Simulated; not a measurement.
**Two states of KMnF₃**

```xyz
5
Lattice="4.2280 -0.0255 -0.0387 -0.0255 4.2010 -0.0348 -0.0387 -0.0348 4.2553" Properties=species:S:1:pos:R:3 pbc="T T T"
F     1.9871    4.1351    4.0855
F     4.1990    2.1279   -0.0062
F     4.1898   -0.0087    1.9644
K     2.2496    2.0261    2.2762
Mn    4.1548    4.0483    4.0571
```

Method: r2SCAN; PAW, plane waves to 500 eV, 4×4×4 (shifted by 0.5, 0, 0 steps) mesh, fermi-dirac occupations (width 0.1 eV), atoms fixed.

State A: Mn5 up (collinear spin). State B: no moments (no spin polarisation).

Question: Which state is lower, and how do they differ?

Answer: State A is lower by 772.1 meV an atom at zero smearing; in free energy at this smearing B lies +751.4 meV an atom from A.

```
state  free energy (meV/atom)  largest moment in a small sphere (μB)  net moment (μB/cell)  gap on mesh (eV)  pressure (GPa)  largest force (eV/Å)
    A                     0.0                                   4.08                  5.00              2.37            -0.7                  1.14
    B                   751.4                                   0.00                  0.00             metal           -10.3                  1.10
```

Origin: a strained cell with displaced atoms, so it need not be a known compound. Caveats: an odd or shifted mesh can miss the band edges, so this level's true gap may be smaller; odd electron count without spin polarisation, so a magnetic state may lie lower; the Fermi level lies in a narrow band between gaps, which spin or distortion may split; the k mesh is coarse if the cell is a metal.

Of two timed runs behind this (inputs of 5 atoms), the shorter took 36 s of wall time and the longer 49 s, on one thread (processor not recorded). The program was a development build.
